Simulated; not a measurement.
## Band table of B (flat honeycomb layer)

```
CELL_PARAMETERS angstrom
2.83065 0.00000 0.00000
-1.41533 2.45141 0.00000
0.00000 0.00000 16.00000
ATOMIC_POSITIONS crystal
B 0.33333 0.66667 0.50000
B 0.66667 0.33333 0.50000
```

The layer was relaxed from a prototype, whose stability wasn't tested.

Level of theory: DFT with PBE, scalar-relativistic, in the program; a Γ-centred 15×15×1 k mesh, Fermi–Dirac smearing of 0.05 eV, no spin polarisation. LAPW: all electrons, basis error target 1 meV/atom.

This run: both vectors of the relaxed plane scaled by 0.97.

Path points, in fractions of the reciprocal vectors: Γ (0.000, 0.000, 0.000), M (0.500, 0.000, 0.000), K (0.333, 0.333, 0.000). Levels in eV from the Fermi level; bands 3 to 7, counted from the lowest band of the run. The gap is zero.

```
# k(1/Å) point b3 b4 b5 b6 b7
0.000 Γ -10.49 -2.62 2.26 2.26 4.76
0.320 - -10.20 -2.27 1.17 1.66 5.14
0.641 - -9.36 -1.24 -1.18 0.58 6.28
0.961 - -7.97 -3.75 -0.23 0.37 6.48
1.282 M -6.25 -5.89 -0.53 1.69 4.64
1.467 - -6.17 -5.81 -0.94 1.81 4.64
1.651 - -5.94 -5.55 -1.98 2.17 4.59
1.836 - -5.54 -5.14 -3.24 2.76 4.30
2.021 K -5.00 -5.00 -4.11 3.58 3.58
2.391 - -7.17 -3.45 -2.68 1.32 5.87
2.761 - -8.99 -1.37 -0.79 -0.59 6.78
3.131 - -10.11 -2.15 0.95 1.39 5.26
3.501 Γ -10.49 -2.62 2.26 2.26 4.76
```

Time and hardware: the run behind this (2 atoms in its input) took 18 s on one thread of Arm Neoverse V2, with a peak memory of 0.39 GiB. Command: `dft run input.yaml --threads 1 --pin off --max-ram 3584MiB --backend cpu --events-out ev --progress --plain --runs-dir out`. The host was shared, and the program was a development build.
